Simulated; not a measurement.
PdPt: reading a single point

```
CELL_PARAMETERS angstrom
4.09718 0.00000 0.00000
0.00000 4.09718 0.00000
0.00000 0.00000 3.34370
ATOMIC_POSITIONS crystal
Pt 0.00000 0.50000 0.50000
Pt 0.50000 0.00000 0.50000
Pd 0.00000 0.00000 0.00000
Pd 0.50000 0.50000 0.00000
```

Single point with PBEsol, no spin polarisation. Cutoff 420 eV, PAW datasets, 8×8×10 Γ-centred k mesh, gaussian filling (width 0.2464 eV).

Forces: The forces vanish by the symmetry of the sites.
Stress: The pressure is 16.0 GPa (compression positive), so with the atoms held at these fractions the cell would first expand. The principal stresses 12.8, 12.8, 22.4 GPa differ, so its shape would change too.
At the Fermi level: It is a metal, with about 4.9 states/eV a cell as the mean within 0.25 eV of the Fermi level, mostly Pt d (57 %) and Pd d (36 %).
Charges: Bader charges in e: Pd +0.12, Pt -0.12. In the mean Pd gives up most and Pt takes most.
Formation energy: 0.08 eV an atom against the elements' usual phases (free molecules for gases, crystals otherwise, with no correction for O₂ or N₂), so at this geometry it isn't bound against them. Relaxing would lower it.

Origin: a known structure type with other elements, at an estimated volume, so it need not be a known compound. Caveats: many states at the Fermi level without spin polarisation, so a magnetic state may lie lower; wide smearing; atoms or cell far from equilibrium.

The run behind this (4 atoms in its input) took 25 s (wall time) on one thread (processor not recorded). Launch command: `dft run input.yaml --threads 1 --pin off --max-ram 2560MiB --backend cpu --events-out ev --progress --plain --runs-dir out`. The program was a development build.
